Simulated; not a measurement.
SnSSe as a Janus 2H monolayer at its r2SCAN geometry, run in a PAW code at 3 levels of theory. Note: simulated data, non-magnetic, for a generated structure that need not be the stable one.

The r2SCAN input:
```yaml
crystal:
  lattice:
    - [3.6726056542, 0.0, 0.0]
    - [-1.8363028271, 3.1805697946, 0.0]
    - [0.0, 0.0, 30.3293154784]
  atoms:
    - { symbol: Sn, position: [0.3333333333, 0.6666666667, 0.2984291851] }
    - { symbol: S, position: [0.6666666667, 0.3333333333, 0.3503638057] }
    - { symbol: Se, position: [0.6666666667, 0.3333333333, 0.2414348161] }
  periodic: [true, true, false]
kpoints:
  mp_grid: { grid: [12, 12, 1] }
  band_path:
    path: [[0.0, 0.0, 0.0], [0.5, 0.0, 0.0], [0.3333333333, 0.3333333333, 0.0]]
    npoints: 1
hamiltonian:
  xc: r2scan
scf:
  occupations: { method: fixed }
  n_extra_bands: 4
output:
  forces: true
  stress: true
  eigenvalues: true
```

Main results, then, where recorded, the levels near the gap in eV from the Fermi energy (columns number the bands from 0), one row a point of the path (Γ, M, K):
```
Crystal: 3 atoms, lattice volume = 354.276 Å³
Symmetry: 6 space group operations
Space group: P3m1 (ITA 156)
```
```
Basis set: ecut = 500 eV, 9063 PW (Γ)
k-points: 19 of 144 (time reversal used)
SCF 1 converged in 9 iterations: F = -12422.956050 eV  dr2 = 2.80e-8
Free energy (F): -12422.956050 eV
Fermi energy:    -6.087555 eV
--- Forces (eV/Å), atoms counted from 1 ---
  atom   1  Sn      0.00000      0.00000    -0.00023
  atom   2  S       0.00000      0.00000      0.00028
  atom   3  Se      0.00000      0.00000    -0.00005
--- 2D stress c σ (N/m, compression-positive) ---
       -0.001078       0.000000       0.000000
        0.000000      -0.001078       0.000000
        0.000000       0.000000       0.000000
  P = ½ c Tr σ = -0.0011 N/m
```
```tsv
band_15	band_16	band_17	band_18	band_19	band_20
-1.253	0.000	0.000	0.958	4.563	4.769
-2.690	-0.847	-0.627	0.475	2.699	4.685
-3.602	-2.573	-0.459	1.347	2.834	6.555
```

r2SCAN gives an indirect gap of 0.48 eV, from Γ to M; the least direct gap is 0.96 eV at Γ.

Task: In the first input these blocks are replaced (the band path and keys that only write files left aside):
```yaml
kpoints:
  mp_grid: { grid: [6, 6, 1] }
hamiltonian:
  xc: hse06
```
What comes out?

Result:
```
Basis set: ecut = 420 eV, 6869 PW (Γ)
k-points: 7 of 36 (time reversal used)
SCF 1 stopped early in 6 iterations: F = -12395.549798 eV  dr2 = 3.19e-6
Exchange kernel: α = 0.2500, screened, ω = 0.2079 Å⁻¹, Wigner–Seitz truncation, v(0) = 1046.4410 eV·Å³, q-mesh 6×6×1
SCF 2 stopped early in 7 iterations: F = -12401.618380 eV  dr2 = 1.22e-6
hybrid outer 1: dexx = +1.208e-2 eV, tail = 9.72e-5 eV
SCF 3 converged in 6 iterations: F = -12401.618405 eV  dr2 = 7.58e-10
hybrid outer 2: dexx = +6.350e-7 eV, tail = 2.55e-8 eV, Δε = 3.12e-3 eV, ΔF = 1.28e-2 eV/Å
SCF 4 converged in 2 iterations: F = -12401.618405 eV  dr2 = 3.05e-10
hybrid outer 3: dexx = +3.465e-10 eV, tail = 6.69e-10 eV, Δε = 2.52e-5 eV, ΔF = 2.00e-4 eV/Å
Free energy (F): -12401.618405 eV
Fermi energy:    -6.282518 eV
--- Forces (eV/Å), atoms counted from 1 ---
  atom   1  Sn      0.00000      0.00000      0.00062
  atom   2  S       0.00000      0.00000    -0.21291
  atom   3  Se      0.00000      0.00000      0.21225
--- 2D stress c σ (N/m, compression-positive) ---
       -0.562700       0.000000       0.000000
        0.000000      -0.562700       0.000000
        0.000000       0.000000       0.000000
  P = ½ c Tr σ = -0.5627 N/m
```
```tsv
band_15	band_16	band_17	band_18	band_19	band_20
-1.352	0.000	0.000	1.277	4.766	5.270
-2.874	-0.910	-0.763	0.845	3.005	5.048
-3.929	-2.769	-0.580	1.793	3.224	7.079
```
The HSE06 gap is indirect, 0.84 eV (Γ to M), below the direct gap of 1.28 eV at Γ. The mean in-plane stress at these positions is -0.6 N/m, compression counted positive. The stress of a hybrid is loosely converged here.

Task: In the first input these blocks are replaced (the band path and keys that only write files left aside):
```yaml
kpoints:
  mp_grid: { grid: [6, 6, 1] }
hamiltonian:
  xc: pbe0
```
What comes out?

Result:
```
Basis set: ecut = 420 eV, 6869 PW (Γ)
k-points: 7 of 36 (time reversal used)
SCF 1 stopped early in 6 iterations: F = -12395.549972 eV  dr2 = 3.18e-6
Exchange kernel: α = 0.2500, full range, Wigner–Seitz truncation, v(0) = 18485.5684 eV·Å³, q-mesh 6×6×1
SCF 2 stopped early in 7 iterations: F = -12400.991531 eV  dr2 = 2.99e-6
hybrid outer 1: dexx = +1.755e-2 eV, tail = 1.15e-4 eV
SCF 3 converged in 11 iterations: F = -12400.991626 eV  dr2 = 7.59e-11
hybrid outer 2: dexx = +1.811e-6 eV, tail = 5.25e-8 eV, Δε = 4.08e-3 eV, ΔF = 1.10e-2 eV/Å
SCF 4 converged in 3 iterations: F = -12400.991626 eV  dr2 = 3.88e-11
hybrid outer 3: dexx = +8.315e-10 eV, tail = 1.07e-10 eV, Δε = 3.67e-5 eV, ΔF = 2.53e-4 eV/Å
Free energy (F): -12400.991626 eV
Fermi energy:    -6.632191 eV
--- Forces (eV/Å), atoms counted from 1 ---
  atom   1  Sn      0.00000      0.00000      0.00011
  atom   2  S       0.00000      0.00000    -0.23584
  atom   3  Se      0.00000      0.00000      0.23571
--- 2D stress c σ (N/m, compression-positive) ---
       -0.661690       0.000000       0.000000
        0.000000      -0.661690       0.000000
        0.000000       0.000000       0.000000
  P = ½ c Tr σ = -0.6617 N/m
```
```tsv
band_15	band_16	band_17	band_18	band_19	band_20
-1.356	0.000	0.000	1.937	5.443	5.983
-2.896	-0.919	-0.786	1.529	3.701	5.750
-3.971	-2.813	-0.602	2.503	3.930	7.813
```
The PBE0 gap is indirect, 1.53 eV (Γ to M), below the direct gap of 1.94 eV at Γ. With the atoms held, the mean in-plane stress is -0.7 N/m (compression positive). The stress of a hybrid is loosely converged here.

The hybrids run on coarser meshes, which limits their stresses and small splittings of levels.

Totals of different functionals can't be compared.

Spin-orbit coupling is left out, which matters wherever the heavy atoms make up the band edges.

The meshes of the hybrids are coarse, so their gaps aren't converged to the digits shown.
